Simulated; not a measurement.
KCl with Se replacing Cl — gradients around a point defect

Defect: Se replacing Cl, cell charge -1, 54 atoms; a supercell of KCl (rock salt type, Fm-3m) built from a COD entry, with the ions relaxed around the defect (PBE).

Space group Fm-3m (No. 225); a = 18.8788 Å.

| site | Wyckoff | site symmetry | x | y | z |
| --- | --- | --- | --- | --- | --- |
| K1 | 32f | .3m | 0.3343 | 0.8343 | 0.8343 |
| K2 | 24e | 4m.m | 0.5000 | 0.0000 | 0.8358 |
| K6 | 48h | m.m2 | 0.8337 | 0.1663 | 0.0000 |
| K27 | 4a | m-3m | 0.0000 | 0.5000 | 0.5000 |
| Se | 4b | m-3m | 0.5000 | 0.0000 | 0.0000 |
| Cl29 | 48i | m.m2 | 0.6698 | 0.1698 | 0.0000 |
| Cl32 | 32f | .3m | 0.8332 | 0.1668 | 0.1668 |
| Cl42 | 24e | 4m.m | 0.0000 | 0.5000 | 0.3346 |

One atom of each set is listed; the run and its k-mesh use a cell of 54 atoms with edges of 13.35, 13.35, 13.35 Å.

Level of theory: DFT, r2SCAN, plane waves and PAW, scalar-relativistic, 500 eV cutoff, Γ-centred 2×2×2 k-points, Fermi–Dirac smearing 0.01 eV, cell charge -1.

V_zz is the principal component of the electric field gradient with the largest magnitude, η = (V_xx − V_yy)/V_zz and C_Q = eQV_zz/h.

Moments used: Q(39K) = 60.30 mb; Q(35Cl) = -81.12 mb. A dash for C_Q marks nuclei without such a moment.

Question: List the sites by distance from the defect with their parameters.

Answer: The run is not spin-polarised.

```json
{"site": "Se", "atoms alike": "1", "distance (Å)": "0.00", "V_zz (10²¹ V/m²)": "0.00", "η": "–", "C_Q (MHz)": "–"}
{"site": "K2", "atoms alike": "6", "distance (Å)": "3.10", "V_zz (10²¹ V/m²)": "-1.95", "η": "0.00", "C_Q (MHz)": "-2.85"}
{"site": "Cl29", "atoms alike": "12", "distance (Å)": "4.53", "V_zz (10²¹ V/m²)": "-0.77", "η": "0.05", "C_Q (MHz)": "1.51"}
{"site": "K1", "atoms alike": "8", "distance (Å)": "5.42", "V_zz (10²¹ V/m²)": "0.12", "η": "0.00", "C_Q (MHz)": "0.168"}
{"site": "Cl42", "atoms alike": "6", "distance (Å)": "6.32", "V_zz (10²¹ V/m²)": "-0.14", "η": "0.00", "C_Q (MHz)": "0.279"}
{"site": "K6", "atoms alike": "12", "distance (Å)": "7.04", "V_zz (10²¹ V/m²)": "0.28", "η": "0.95", "C_Q (MHz)": "0.411"}
{"site": "Cl32", "atoms alike": "8", "distance (Å)": "7.71", "V_zz (10²¹ V/m²)": "0.14", "η": "0.00", "C_Q (MHz)": "-0.277"}
{"site": "K27", "atoms alike": "1", "distance (Å)": "9.44", "V_zz (10²¹ V/m²)": "0.00", "η": "–", "C_Q (MHz)": "0"}
```

In the pure host every site is cubic and has no gradient, so all of these come from the defect and its images.

The impurity has 6 K at 3.10 Å.

The defect repeats with the cell of 54 atoms, so it feels its images. K6, Cl32 and K27 lie about as near to a second image as to the first, so V_zz and η there (zeros too) aren't those beside a lone defect. The relaxation keeps the site symmetry m-3m of the start, so the impurity can't leave its site; a start off the site could end lower. A uniform background compensates the cell's charge. Where η is near 1 the sign of V_zz means little.

Cost: the run behind this (54 atoms in its input) took 97 s (wall time) on 4 threads of Arm Neoverse V2, with a peak memory of 6.4 GiB. Command: `dft run input.yaml --threads 4 --pin off --max-ram 8192MiB --backend cpu --events-out ev --progress --plain --runs-dir out`. The machine was shared with other jobs. The program was a development build.
